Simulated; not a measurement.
All numbers below come from an electronic-structure code, DFT PBE, scalar-relativistic, plane waves, PAW. All cells share a 420 eV cutoff and Γ-centred k meshes spaced about 0.3 Å⁻¹ or finer (0.25 for metals, 2π included). No spin polarisation.

This relaxed BeCd₂S₃ cell comes from a structure search over trial cells.

```
Be Cd S
1.0
     5.90631   -3.41622    0.00000
     5.90631    3.41622    0.00000
     0.00000    0.00000    6.35261
Be Cd S
2 4 6
Direct
  0.15282 0.84718 0.50152
  0.84718 0.15282 0.00153
  0.83261 0.48539 0.50449
  0.16739 0.51461 0.00449
  0.51461 0.16739 0.50449
  0.48539 0.83261 0.00449
  0.45634 0.83547 0.40644
  0.16453 0.54366 0.40644
  0.87811 0.12189 0.34212
  0.83547 0.45634 0.90644
  0.54366 0.16453 0.90644
  0.12189 0.87811 0.84211
```

Problem. Is this structure dynamically stable?

Solution. As far as tested, yes. The phonons at Γ show no imaginary mode. After random moves of the atoms it relaxes back. Other q points weren't tested. The optical modes at Γ run from 54 to 513 cm⁻¹ without the long-range field that lifts LO modes in polar insulators. Be is surrounded by 4 S at 2.12–2.17 Å; Cd has 4 S at 2.56 Å; around S on a site of symmetry 1 lie 1 Be at 2.12 Å and 3 Cd at 2.56 Å; around S on a site of symmetry m lie 2 Be at 2.13–2.17 Å and 2 Cd at 2.56 Å.

Wall times, where recorded: PBE cell relaxation (12 atoms), 4.8 min on one thread; PBE phonon run, 16 min on 3 threads. They ran on Intel Xeon at 2.7 GHz. The times give a sense of scale, and aren't a controlled comparison. The hosts were shared with other jobs. The program was a development build.
